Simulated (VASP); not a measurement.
Input of a VASP 6.6.1 run:

File INCAR:

```
SYSTEM = Cl
PREC     = Accurate       ! precision mode
ENCUT    = 520            ! plane-wave cutoff, eV
EDIFF    = 1E-6           ! SCF threshold, eV
ISMEAR   = -1             ! smearing method
SIGMA    = 0.02           ! smearing width, eV
LREAL    = .FALSE.        ! projectors in reciprocal space
LASPH    = .TRUE.         ! aspherical terms in the spheres
NELM     = 80             ! most SCF steps
ALGO     = Normal         ! electronic algorithm
ISIF     = 2              ! what is computed and relaxed
LWAVE    = .FALSE.        ! write WAVECAR
LCHARG   = .FALSE.        ! write CHGCAR
GGA      = PE             ! functional
IVDW     = 12             ! dispersion correction
NBANDS   = 54             ! bands
```

The input KPOINTS:

```
regular mesh
0
G
  1 1 1
  0 0 0
```

The input POSCAR:

```
Cl
1.0
    7.3986360000      0.0000000000      0.0000000000
    0.0000000000      7.3986360000      0.0000000000
    0.0000000000      0.0000000000      7.3986360000
Cl
12
Direct
    0.3603502051      0.2222436676      0.8980709417
    0.3392246895      0.5566836914      0.9058696765
    0.9927775877      0.0401560504     -0.0737568384
    1.0013872827      0.0968556907      0.2558309396
    1.0048203480      1.1174627323      0.5527235020
    0.9986840818      0.8099060421      0.5428838505
    0.3594040848      0.5509123574      0.5496824009
    0.3461178520      0.5656177706      0.2080113145
    0.3561196956      0.9297794891      0.8994630902
    0.6895189870      0.9876955698      0.9549327741
    0.9945346683      0.4870627505      0.5633741138
    0.6647171181      0.5072556617      0.5676722034
```

Potentials or basis: VASP PAW PBE potentials, release 64 (Cl).

Launch:

```bash
$ cat potpaw_PBE.64/Cl/POTCAR > POTCAR
$ mpirun -np 1 vasp_gam > vasp.out
```

Question: What does it give for the dispersion energy per atom?

Answer: -0.128 eV.

Question: Predict the largest force.

Answer: 1.154 eV/Å.

Question: What does it give for the pressure?

Answer: -2.8 GPa.

Stress tensor (GPa, compression positive):
```
-2.53 -0.20  0.28
-0.20 -3.07 -0.21
 0.28 -0.21 -2.84
```

Cost: the PBE+D3(BJ) single point behind this (12 atoms in its input) took 42 s on one MPI rank of Intel Xeon Platinum 8488C (Sapphire Rapids). The host was shared with other jobs, which can slow a run.
